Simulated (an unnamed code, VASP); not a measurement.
# EuS: VASP beside the unnamed code

File INCAR:

```
PREC = Accurate ; ENCUT = 600
EDIFF = 1E-6 ; ISMEAR = -1
SIGMA = 0.05 ; LREAL = False
LASPH = True ; NELM = 120
ALGO = Normal ; ISIF = 3
LWAVE = False ; LCHARG = False
ISPIN = 2 ; MAGMOM = 7 0
LORBIT = 11 ; LMAXMIX = 6
GGA = PS ; IBRION = 2
NSW = 60 ; EDIFFG = -0.005
```

The input KPOINTS:

```
Automatic mesh
0
Gamma
  5 5 5
```

Contents of POSCAR:

```
EuS
1.0
    0.0000000000      3.2996728900      3.2996728900
    3.2996728900      0.0000000000      3.2996728900
    3.2996728900      3.2996728900      0.0000000000
Eu S
1 1
Direct
    0.0000000000      0.0000000000      0.0000000000
    0.2500000000      0.2500000000      0.2500000000
```

Contents of input.yaml:

```yaml
crystal:
  lattice:
    - [0.0, 3.29967289, 3.29967289]
    - [3.29967289, 0.0, 3.29967289]
    - [3.29967289, 3.29967289, 0.0]
  atoms:
    - { symbol: Eu, position: [0.0, 0.0, 0.0], spin: 7.0 }
    - { symbol: S, position: [0.25, 0.25, 0.25] }
hamiltonian:
  xc: pbesol
  pseudopotentials: { kind: paw }
magnetization:
  spin_polarized: true
kpoints:
  mp_grid: { grid: [5, 5, 5] }
scf:
  occupations: { method: fermi_dirac, width: 0.05 }
output:
  forces: true
  stress: true
  eigenvalues: true
  write_density: true
  write_potential: true
  elf: true
  volumetric_format: npy
relax:
  f_tol: 0.01
  max_steps: 40
  cell: { stress_tol: 0.05 }
```

Measurements of this composition are mostly on another form, of space group No. 225.

Alike in both runs: task relaxation of cell and atoms; functional PBEsol; k mesh 5 × 5 × 5; occupations fermi-dirac, width 0.05 eV; collinear spin, ferromagnetic start.

|  | VASP | unnamed code |
| --- | --- | --- |
| version | VASP 6.6.1 | unnamed code |
| potentials or method | VASP PAW PBE potentials, release 64 (Eu, S) | unnamed-code PAW |
| plane-wave cutoff (eV) | 600 | 420 |
| valence electrons in the cell | 23 | 23 |

|  | VASP | unnamed code | unnamed code less VASP |
| --- | --- | --- | --- |
| gap on the k mesh at the Fermi level, each at its own relaxed structure (eV) | 0.28 | 0.32 | +0.040 |
| net moment per atom (μB) | 3.50 | 3.50 | 0.000 |
| size of the moment on the site where the two differ most (μB) | 6.59 | 6.70 | +0.106 |
| relaxed volume (Å³/atom) | 32.37 | 32.55 | +0.187 |
| relaxed cell length with the largest relative difference (Å) | 4.507 | 4.516 | +0.0087 |
| energy change over the relaxation (meV/atom) | -39 | -35 | +4.2 |

Site moments also hang on the region over which each program counts them.

Caveats: spin-orbit coupling is left out, which moves the levels of the heavy elements; a cell with one magnetic atom can't hold antiferromagnetic order, which such compounds often take; without U or exact exchange the f levels are misplaced, which can close gaps and shift moments and volumes; the PAW data sets were made with another functional, which shifts forces and pressure a little (VASP); an odd mesh through Γ misses points on the zone boundary, where band edges often lie (VASP); the plane-wave basis is chosen anew once the cell has moved, so the energies of steps on either side of that aren't comparable (unnamed code); the PAW data sets come from PBE, with cores solved anew for the run's functional, which leaves a small shift of forces and pressure (unnamed code). The state reached can hang on the start; a lower one may exist.

Cost of the runs:

- unnamed code: 28 s of wall time on 2 threads of an Intel Xeon Platinum 8259CL (Skylake/Cascade Lake), started by `dft run input.yaml --threads 2 --pin off --max-ram 5632MiB --backend cpu --events-out ev --progress --plain --runs-dir out`.

Each run was timed once on a shared host, so it is rough. The unnamed code's time covers its whole relaxation, of 5 steps. The unnamed code was a development build.
